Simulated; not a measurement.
**LuTe (rocksalt): other levels of theory at one geometry**

An exercise on one series of results from a longer session: the logs are not shown, and one member is left open.

Computed with an electronic-structure code (DFT at several levels, plane waves, PAW, unless a step's input says otherwise).

1 further run of the same task is left out (set aside as unsound or not needed).

### Starting point

The structure is cubic, space group Fm-3m (No. 225). Conventional cell: a = 6.046 Å, b = 6.046 Å, c = 6.046 Å, α = 90.00°, β = 90.00°, γ = 90.00°. Lu (site symmetry m-3m) is surrounded by 6 Te at 3.02 Å. Te (site symmetry m-3m) is surrounded by 6 Lu at 3.02 Å.

As a file:

```
Lu Te
1.0
     0.00000    3.02292    3.02292
     3.02292    0.00000    3.02292
     3.02292    3.02292    0.00000
Lu Te
1 1
Cartesian
  3.0229 3.0229 3.0229
  0.0000 0.0000 0.0000
```

This cell comes from an earlier session at PBE: 27.624 Å³/atom at 0.03 GPa, on a 10×10×10 mesh, a metal on this mesh.

Levels to run: PBE+SOC; r²SCAN; PBEsol; LDA. Hardware: 2 threads of Intel Xeon 6975P-C (Granite Rapids), shared host.

The first run:

input.yaml reads:

```yaml
crystal:
  lattice:
    - [0.0, 3.0229175045, 3.0229175045]
    - [3.0229175045, 0.0, 3.0229175045]
    - [3.0229175045, 3.0229175045, 0.0]
  atoms:
    - { symbol: Lu, position: [0.5, 0.5, 0.5] }
    - { symbol: Te, position: [0.0, 0.0, 0.0] }
basis:
  ecutwfc: 420
  ecutrho_ratio: 4
kpoints:
  mp_grid: { grid: [10, 10, 10] }
hamiltonian:
  xc: pbe
scf:
  occupations: { method: gaussian, width: 0.05 }
output:
  forces: true
  stress: true
  eigenvalues: true
  populations: true
  hubbard: { sites: [{ species: Lu, l: f }] }
  dos: { projected: true, de: 0.02 }
  write_density: true
  write_potential: true
  elf: true
  volumetric_format: npy
magnetization:
  noncollinear: true
  spin_orbit: true
```

Launch:

```sh
dft run input.yaml --threads 2 --pin off --max-ram 3072MiB --backend cpu --events-out ev --progress --plain --runs-dir out
```

Steps of the session up to this table: PBE+SOC; r²SCAN; PBEsol; LDA.

One table of the session follows, with a row left open; its other results are not shown here.

```
  level  pressure (GPa)
    PBE             0.0
    LDA               ?
 PBEsol            -3.1
PBE+SOC            -0.1
 r²SCAN            -1.0
```

Estimate the missing values for LDA.

The run gave: pressure (GPa): -5.2. In the column «pressure (GPa)» it is the lowest.

The pressure runs from -5.2 GPa (LDA) to 0.0 GPa (PBE); a negative pressure means that level wants a smaller cell, a positive one a larger cell. Total energies of different levels have different zeros and can't be compared.

Wall-clock times with 2 atoms in the input: PBEsol single point, 1.5 s; LDA single point, 1.6 s; r2SCAN single point, 3.2 s; PBE single point, 8 s; PBE single point with spin-orbit coupling, 9.4 s. They ran on 2 threads of Intel Xeon 6975P-C (Granite Rapids). Each time covers all that its run computed. The machines were shared, and the program was a development build.
